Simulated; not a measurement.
Settings compared: GaCuSe2

The input file (plane waves):

```yaml
crystal:
  lattice:
    - [0.0, 5.797224, 0.0]
    - [5.797224, 0.0, 0.0]
    - [2.898612, 2.898612, -5.279909]
  atoms:
    - { symbol: Cu, position: [0.0, 0.0, 0.0] }
    - { symbol: Cu, position: [0.75, 0.25, 0.5] }
    - { symbol: Ga, position: [0.5, 0.5, 0.0] }
    - { symbol: Ga, position: [0.25, 0.75, 0.5] }
    - { symbol: Se, position: [0.375, 0.395, 0.75] }
    - { symbol: Se, position: [0.605, 0.125, 0.25] }
    - { symbol: Se, position: [0.875, 0.855, 0.75] }
    - { symbol: Se, position: [0.145, 0.625, 0.25] }
  symmetry: { tolerance: 0.0003 }
kpoints:
  mp_grid: { grid: [4, 4, 4], shift: [0, 0, 0] }
magnetization:
  spin_polarized: false
scf:
  occupations: { method: gaussian, width: 0.0713 }
hamiltonian:
  pseudopotentials: { kind: paw }
  xc: pbe
basis:
  ecutwfc: 420
output:
  forces: true
  stress: true
  eigenvalues: true
```

Run with:

```bash
dft run input.yaml --threads 1 --pin off --max-ram 2560MiB --backend cpu --events-out ev --progress --plain --runs-dir out
```

Origin of the cell: a known structure type with other elements, at an estimated volume, so it need not be a known compound.

Output of this run (shortened):

```
Pseudopotentials: kind: paw
Pseudopotential: Cu, paw, valence charge 19, recommended cutoff 420 eV (normal), Cu.paw
Pseudopotential: Ga, paw, valence charge 13, recommended cutoff 420 eV (normal), Ga.paw
Pseudopotential: Se, paw, valence charge 16, recommended cutoff 420 eV (normal), Se.paw
Functional definition: PBE
  exchange = pbe_x(kappa = kappa, mu = beta*pi^2/3)
  correlation = pbe_c(beta = beta)
Crystal: 8 atoms, lattice volume = 177.446 Å³
Basis set: ecut = 420 eV, 3505 PW (Γ), exchange–correlation on 80×80×90 points (8 copies of the dense FFT grid, shifted against one another)
Bands: 77, of which v1, the nominal top of the filled ones, is band 64 counted from 1 (63 counted from 0)
Symmetry: 8 space group operations
Space group: I-42d (ITA 122), of the structure as read, at distance tolerance 1.7e-3 Å
[… 7 lines left out …]
Initial density: superposition of atomic densities (neutral atoms: chi_scale 0, normalization atom), corrected by the library's trained network
Functional: x = pbe(κ = 0.804, μ = 0.219515), c = pbe(β = 0.066725)
SCF iter   1: F=—  HF=-42696.053336 eV  Δρ=7.87e-4  dr2=9.18e-4  defer=10
SCF iter   2: F=—  HF=-42696.054611 eV  Δρ=5.62e-4  dr2=3.96e-4  defer=15
SCF iter   3: F=—  HF=-42696.054655 eV  Δρ=4.71e-4  dr2=2.82e-4
SCF iter   4: F=—  HF=-42696.054630 eV  Δρ=1.30e-4  dr2=1.75e-5
SCF iter   5: F=—  HF=-42696.054687 eV  Δρ=4.72e-5  dr2=2.94e-6
SCF iter   6: F=—  HF=-42696.054690 eV  Δρ=2.06e-5  dr2=7.72e-7
SCF iter   7: F=-42696.054691 eV  HF=-42696.054691 eV  Δρ=5.53e-6  dr2=7.46e-8
SCF 1 converged in 7 iterations: F = -42696.054691 eV  dr2 = 7.46e-8
SCF converged after 7 iterations
Free energy (F): -42696.054691 eV
Harris-Foulkes:  -42696.054691 eV  (|F-HF|=7.00e-8)
Internal energy: -42696.054689 eV  (E = F + TS)
E sigma→0 (E₀):  -42696.054690 eV
Entropy (-TS):   -0.000003 eV (-0.000 meV/atom)
Fermi energy:    8.657920 eV
--- Per-component energies (eV) ---
  E_band       = -2641.648516
  E_kinetic    = 1308.314586
  E_local      = -24903.365863  (includes V_loc(G=0)·N_el)
  E_nonlocal   = -726.920561
  E_hartree    = 11654.867351
  E_xc         = -730.953707
  E_vxc        = -735.723141  (∫ρ·V_xc dr)
  E_paw        = -14972.573745  (= ΣΔE_a)
  E_vpaw       = -893.676759  (= ΣTr[D̂ρ^β])
  E_aug_tail   = -0.002088  (compensation charges beyond the density's cutoff)
  E_ewald      = -14325.420661
  E_smearing   = -0.000003  (= −TS)
  Σ components = -42696.054691   (vs F -42696.054691, Δ=0.00e0)
--- Forces (eV/Å), atoms counted from 1 ---
  atom   1  Cu    -0.000000    -0.000000     0.000000
  atom   2  Cu    -0.000000    -0.000000     0.000000
  atom   3  Ga    -0.000000    -0.000000     0.000000
  atom   4  Ga    -0.000000    -0.000000     0.000000
  atom   5  Se    -1.280061     0.000000     0.000000
  atom   6  Se     0.000000     1.280061    -0.000000
  atom   7  Se     1.280061     0.000000    -0.000000
  atom   8  Se     0.000000    -1.280061    -0.000000
  max |Σ_I F_I| component: 2.12e-16 eV/Å
--- Stress (GPa, compression-positive) ---
        1.976457       0.000000      -0.000000
        0.000000       1.976457      -0.000000
       -0.000000      -0.000000       3.855760
  P = ⅓ Tr σ = 2.6029 GPa (26.029 kbar)
```

The same input was run again with these changes:

1. `scf.convergence.dr2_threshold` default → 0.0001
2. `basis.ecutwfc` 420 → "51.4 Ry"
3. `accuracy` default → high; `magnetization` { spin_polarized: false } → { spin_polarized: true } (starts: random); typed moments: Cu1 -2, Cu2 -1, Ga3 -0.5, Ga4 2, Se5 -2, Se6 -4, Se7 -1, Se8 4
4. `scf.eigensolver.kind` default → davidson

```
 run        end  SCF iterations  P (GPa)  max force component (eV/Å)  gap on mesh (eV)  moment (μB)  ΔE(σ→0) (meV/atom)
base  converged               7     2.60                       1.280              0.35            –                   0
   1  converged               6     2.60                       1.280              0.35            –                0.00
   2  converged               8     2.60                       1.280              0.36            –               -1.72
   3  converged              20     2.60                       1.280              0.36         0.00                0.00
   4  converged               7     2.60                       1.280              0.35            –                0.00
```

Energies are compared only where functional, datasets, charge and starting cell are the same.

Run 1: the SCF threshold is loose for forces.
Run 3: a starting moment was lost.

The base run took 14 s on 1 thread of Arm Neoverse V1, on a shared host, peak memory 0.47 GiB, from the program's own first density.
